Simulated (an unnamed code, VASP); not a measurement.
## CuO, level by level in two programs

```
Cu O
1.0
     3.28802    0.00000    0.00000
    -1.64401    2.84751    0.00000
     0.00000    0.00000    5.38502
Cu O
2 2
Cartesian
  1.6440 0.9492 0.0000
  0.0000 1.8983 2.6925
  1.6440 0.9492 3.3667
  0.0000 1.8983 0.6742
```

Measurements of this composition are mostly on another form, of space group No. 15.

Single points on this cell with VASP 6.6.1 and the unnamed code. Each row is one pair of runs. Alike in all rows: spin: off; smearing: fermi-dirac, width 0.05 eV; VASP's potentials, cutoff: VASP PAW PBE potentials, release 64 (Cu, O), 520 eV; the unnamed code's potentials, cutoff: unnamed-code PAW, 420 eV.

| level | k mesh | gap on the k mesh at the Fermi level (eV), VASP | gap on the k mesh at the Fermi level (eV), the unnamed code | pressure (GPa), VASP | pressure (GPa), the unnamed code | largest component of the traceless stress (GPa), VASP | largest component of the traceless stress (GPa), the unnamed code |
| --- | --- | --- | --- | --- | --- | --- | --- |
| PBE | 5 × 5 × 3 | none | none | -8.5 | -8.9 | 0.40 | 0.44 |
| PBE | 9 × 9 × 5 | none | none | -8.7 | -9.1 | 0.89 | 0.93 |
| PBEsol | 9 × 9 × 5 | none | none | -14.7 | -15.1 | 0.88 | 0.91 |
| PBE | 13 × 13 × 7 | none | none | -8.7 | -9.1 | 0.80 | 0.83 |

Pressure (GPa): the two programs differ by at most 0.45; largest component of the traceless stress (GPa): the two programs differ by at most 0.046.

A gap of «none» marks a metal or a gap that the smearing closes.

Caveats: the run has no spin polarisation; semilocal functionals often make such compounds metallic where correlation or magnetic order opens a gap, which also shifts bond lengths (some rows); the PAW data sets were made with another functional, which shifts forces and pressure a little (some rows); the k mesh is coarse (spacing up to 0.44 Å⁻¹), so the values aren't converged (VASP); the k mesh is coarse (spacing up to 0.44 Å⁻¹), so the values aren't converged, least of all with exact exchange (unnamed code); the pressure holds a Pulay correction of +0.6 GPa for the finite cutoff (unnamed code); the PAW data sets come from PBE, with cores solved anew for the run's functional, which leaves a small shift of forces and pressure (unnamed code).

Wall times: PBEsol single point in the unnamed code, 2.2 s on 2 threads; PBE single point in the unnamed code (2 runs), 2.9 to 3.9 s each on 2 threads. Between them, the runs used 1 to 2 threads of various Arm Neoverse and Intel Xeon processors. The times give a sense of scale, and aren't a controlled comparison. The hosts were shared with other jobs. The unnamed code was a development build.
